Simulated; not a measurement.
# Fe started on a Li site in rocksalt LiF, 64 atoms, charge 0

All numbers come from an electronic-structure code (PAW, plane waves, no spin–orbit coupling) at the single k point (¼, ¼, ¼) without its symmetry partners. The atoms were relaxed with PBEsol in a fixed cell; other functionals are single points on those atoms unless said otherwise. The valence top and gap of the host come from its small cell on a dense mesh, with the band extrema sought between the mesh points, lined up by the mean potential, PBEsol gap 9.05 eV, r²SCAN gap 10.20 eV.

Cell: a = 8.015 Å, b = 8.015 Å, c = 8.015 Å, α = 90.00°, β = 90.00°, γ = 90.00°.

Nearest atoms after relaxation, from the placed atom (for vacancies from the middle of the vacant sites): F at 2.14 Å, F at 2.14 Å, F at 2.14 Å, F at 2.14 Å, F at 2.14 Å, F at 2.14 Å, Li at 2.86 Å, Li at 2.86 Å.

Chemical potentials μ are those of reference phases of the elements at zero temperature by the same functional (the usual solids, diamond for C, grey Sn, and the molecules H2, N2, O2, F2, Cl2, Br2 and S8).

```
functional  E(defect) − E(host) − Σ nμ + q·E_VBM (eV)  monopole (eV)  alignment (eV)  formation energy at E_F = VBM (eV)  moment (μB)            wall time, shared host
    PBEsol                                       6.52           0.00            0.00                                6.52          3.0  45 s on NVIDIA H100 (relaxation)
    r²SCAN                                       5.88           0.00            0.00                                5.88          3.0               25 s on NVIDIA H100
```

r²SCAN one-electron levels near the gap (the ten most localised at most), from the host's valence top:

```tsv
level (eV)	spin	filling	atoms sharing it	element of the atom with most weight
5.05	up	1.00	1.2	Fe
6.11	up	1.00	1.3	Fe
6.11	up	1.00	1.3	Fe
6.35	up	1.00	1.2	Fe
6.35	up	1.00	1.2	Fe
7.74	down	1.00	1.3	Fe
7.74	down	1.00	1.3	Fe
9.42	down	0.00	1.4	Fe
9.68	up	0.00	12.9	Fe
10.04	down	0.00	18.5	Fe
```

All elements are taken at their own reference at once; growth conditions shift these energies, within the limits that competing phases set.

One k point and a cell of this size can leave errors of several tenths of an eV in such numbers.
